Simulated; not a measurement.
Below is a relaxed structure of Zn₂GeN. The cell was found from a structure generator's guess, not taken from experiment.

Level of theory: DFT PBE, scalar-relativistic, plane waves, PAW. Cutoff 420 eV, Γ-centred mesh, Gaussian smearing, no spin polarisation.

```cif
data_structure
_symmetry_space_group_name_H-M 'P 1'
_symmetry_Int_Tables_number 1
_cell_length_a 3.3754
_cell_length_b 3.3754
_cell_length_c 6.1403
_cell_angle_alpha 90.000
_cell_angle_beta 90.000
_cell_angle_gamma 90.000
_cell_volume 69.96
loop_
_atom_site_label
_atom_site_type_symbol
_atom_site_fract_x
_atom_site_fract_y
_atom_site_fract_z
_atom_site_occupancy
Zn1 Zn 0.50000 0.50000 0.18781 1
Zn2 Zn 0.50000 0.50000 0.81219 1
Ge1 Ge 0.00000 0.00000 0.50000 1
N1 N 0.50000 0.50000 0.50000 1
```

Formation energies are uncorrected and refer to the elements' standard structures at the same level (N₂ as a molecule).

(1) What space group does it have?

(2) What is its formation energy per atom?

(3) Is it a metal?

Results:

(1) P4/mmm (No. 123). Conventional cell: a = 3.375 Å, c = 6.140 Å. Zn is surrounded by 1 N at 1.92 Å and 1 Zn at 2.31 Å; around Ge lie 4 N at 2.39 Å; N is surrounded by 2 Zn at 1.92 Å and 4 Ge at 2.39 Å.

(2) +0.57 eV/atom. The separate elements lie lower, so it is unstable against them.

(3) Yes, bands cross the Fermi level on the 14×14×8 mesh.

The last run used a 14×14×8 mesh (in the run's order of axes) for its 4-atom cell and Gaussian smearing of 0.10 eV. The end has Cmmm (No. 65) at a tolerance of 0.01 Å; the cell shown is made exact in the group found at 0.05 Å. An odd number of electrons in the primitive cell allows no gap without spin; a larger cell or a magnetic state could open one. A structure relaxed within its symmetry needn't be a true minimum. Another cell of Zn2GeN relaxed alike, in R-3m, lies 268 meV/atom lower, so this cell isn't the stable form at this level.

Wall-clock times with 4 atoms in the input, where recorded: PBE single point, 5.1 s; PBE cell relaxation (3 runs), 60 s to 16 min each. They ran on one thread of Arm Neoverse V1. Launch command: `dft run input.yaml --threads 1 --pin off --max-ram 2560MiB --backend cpu --events-out ev --progress --plain --runs-dir out`. Each time covers all that its run computed. The hosts were shared, so the times are rough. The program was a development build.
